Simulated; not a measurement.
Here is a calculation.

input.yaml

```yaml
crystal:
  lattice:
    - [0.0, 2.39676113, 2.39676113]
    - [2.39676113, 0.0, 2.39676113]
    - [2.39676113, 2.39676113, 0.0]
  atoms:
    - { symbol: Rh, position: [0.0, 0.0, 0.0] }
    - { symbol: O, position: [0.25, 0.25, 0.25] }
    - { symbol: O, position: [0.75, 0.75, 0.75] }
hamiltonian:
  xc: pbe
  pseudopotentials: { kind: paw }
kpoints:
  mp_grid: { grid: [7, 7, 7] }
  band_path:
    path:
      - [[0.0, 0.0, 0.0], [0.5, 0.0, 0.5], [0.5, 0.25, 0.75], [0.375, 0.375, 0.75], [0.0, 0.0, 0.0], [0.5, 0.5, 0.5], [0.625, 0.25, 0.625], [0.5, 0.25, 0.75], [0.5, 0.5, 0.5], [0.375, 0.375, 0.75]]
      - [[0.625, 0.25, 0.625], [0.5, 0.0, 0.5]]
    npoints: 14
scf:
  occupations: { method: fermi_dirac, width: 0.05 }
  n_extra_bands: 7
output:
  forces: true
  stress: true
  eigenvalues: true
  fatbands: false
  write_density: true
  write_potential: true
  elf: true
  volumetric_format: npy
```

Potentials or basis: built-in PAW.

Launch:

```console
$ dft run input.yaml --threads 2 --pin off --max-ram 5632MiB --backend cpu --events-out ev --progress --plain --runs-dir out
```

(1) Estimate the pressure.

(2) Predict the band gap on the k mesh.

Answers

(1) 21.5 GPa.

(2) none (metal or under the smearing width).

Caveat: the pressure holds a Pulay correction of +0.9 GPa for the finite cutoff; an odd number of electrons without spin polarisation forces a metal; a magnetic or distorted state may lie lower.

The PBE band structure behind this (3 atoms in its input) took 1.2 s (wall time) on 2 threads of Arm Neoverse V2, with a peak memory of 0.3 GiB. The host was shared, and the program was a development build.
